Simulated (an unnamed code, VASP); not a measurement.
One calculation of BAs2, two programs

```
B As
1.0
     2.93186    0.00000    0.00000
     0.00000    2.93186    0.00000
     0.00000    0.00000    6.04917
B As
1 2
Direct
  0.00000 0.00000 0.00000
  0.50000 0.50000 0.29500
  0.50000 0.50000 0.70500
```

Change from the starting cell: species swapped into the Ga2Cu type (P4/mmm, No. 123).

Alike in both runs: task relaxation of cell and atoms; functional PBE; k mesh 6 × 6 × 4; occupations gaussian, width 0.1 eV; no spin polarisation.

|  | VASP | unnamed code |
| --- | --- | --- |
| version | VASP 6.6.1 | unnamed code |
| potentials or method | VASP PAW PBE potentials, release 64 (B, As) | scalar-relativistic, plane waves, PAW |
| plane-wave cutoff (eV) | 600 | 420 |
| valence electrons in the cell | 13 | 33 |

The unnamed code gave:

| Property | Result |
| --- | --- |
| gap on the k mesh at the Fermi level, each at its own relaxed structure (eV) | none |
| relaxed volume (Å³/atom) | 19.44 |
| relaxed cell length with the largest relative difference (Å) | 6.320 |
| energy change over the relaxation (meV/atom) | -415 |

Q: Which values does VASP return?

A: gap on the k mesh at the Fermi level, each at its own relaxed structure (eV): none; relaxed volume (Å³/atom): 20.09; relaxed cell length with the largest relative difference (Å): 6.520; energy change over the relaxation (meV/atom): -411.

A gap of «none» marks a metal or a gap that the smearing closes. The two sets of potentials don't hold the same shells in valence.

Caveats: the volume moved by over 15 % (VASP); this functional lacks dispersion, which binds the layers, so the pressure and a relaxed spacing across them are unreliable, and here the layers came unbound.

Cost of the runs:

- unnamed code: 49 s of wall time on 1 thread of an Intel Xeon at 2.5 GHz (Skylake/Cascade Lake), started by `dft run input.yaml --threads 1 --pin off --max-ram 2560MiB --backend cpu --events-out ev --progress --plain --runs-dir out`.

Each run was timed once on a host shared with other jobs, which can slow it. The unnamed code's time covers its whole relaxation, of 11 steps. The unnamed code was a development build. These times show the scale of the cost.
